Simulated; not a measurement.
Theory: DFT PBE, scalar-relativistic, plane waves, PAW. Cutoff 420 eV, Γ-centred meshes of about 0.25 Å⁻¹ or finer for metals and 0.3 Å⁻¹ for insulators (2π included), Gaussian smearing. No spin polarisation.

Temperature and zero-point effects are left out.

Compare these two cells of TlHg3S2, each relaxed at this level.

A.

```xyz
6
Lattice="5.6047 0.0000 0.0000 -2.8024 4.8538 0.0000 0.0000 0.0000 5.5165" Properties=species:S:1:pos:R:3 pbc="T T T"
Tl    2.8024    1.6179    0.0000
Hg    0.0000    0.0000    2.7582
Hg    0.0000    0.0000    0.0000
Hg    0.0000    3.2359    2.7582
S     0.0000    3.2359    0.0000
S     2.8024    1.6179    2.7582
```

B.

```xyz
6
Lattice="4.1478 0.0000 0.0000 -2.0739 3.5921 0.0000 0.0000 0.0000 10.4667" Properties=species:S:1:pos:R:3 pbc="T T T"
Tl    0.0000    0.0000    0.0000
Hg    0.0000    2.3947    7.1588
Hg    2.0739    1.1974    3.3079
Hg    0.0000    0.0000    5.2334
S     2.0739    1.1974    8.3420
S     0.0000    2.3947    2.1247
```

Task: Which is lower in energy, and by how much?

Result: B is lower, by 134 meV/atom. A has space group P-6m2 (No. 187), 25.0 Å³/atom and no gap on its mesh; B has space group P-3m1 (No. 164), 26.0 Å³/atom and no gap. Counting S atoms around Hg and Tl (those within 1.25 times the shortest such distance or 1.15 times the sum of covalent radii, 1.27 where that leaves under three; a plus sign parts nearer from farther groups; the shortest distance is added where it exceeds 1.18 times the sum of covalent radii; a slash parts the counts of unlike sites), A has Tl 2+3, Hg 3 from 3.2 Å/2+3 and B has Tl 6 from 3.2 Å, Hg 3/6 from 3.9 Å. The lower one is the more open, so pressure narrows the difference. Both come from trial cells of a structure search.

These runs have no spin–orbit coupling, which can matter for Hg and Tl. In P-6m2, P-3m1 an odd number of electrons in the primitive cell allows no gap without spin; a larger cell or a magnetic state could open one. Cells relaxed within their symmetry can be saddle points.

Wall-clock times, where recorded: PBE cell relaxation (2 runs, 6 atoms), 94 s to 2.1 min each on one thread; PBE phonon run, 14 min on 3 threads. They ran on Arm Neoverse V2. Launch command of the longest: `dft run input.yaml --threads 3 --pin off --max-ram 7680MiB --backend cpu --events-out ev --progress --plain --runs-dir out`. This isn't a like-for-like benchmark. The hosts were shared, so the times are rough. The program was a development build.
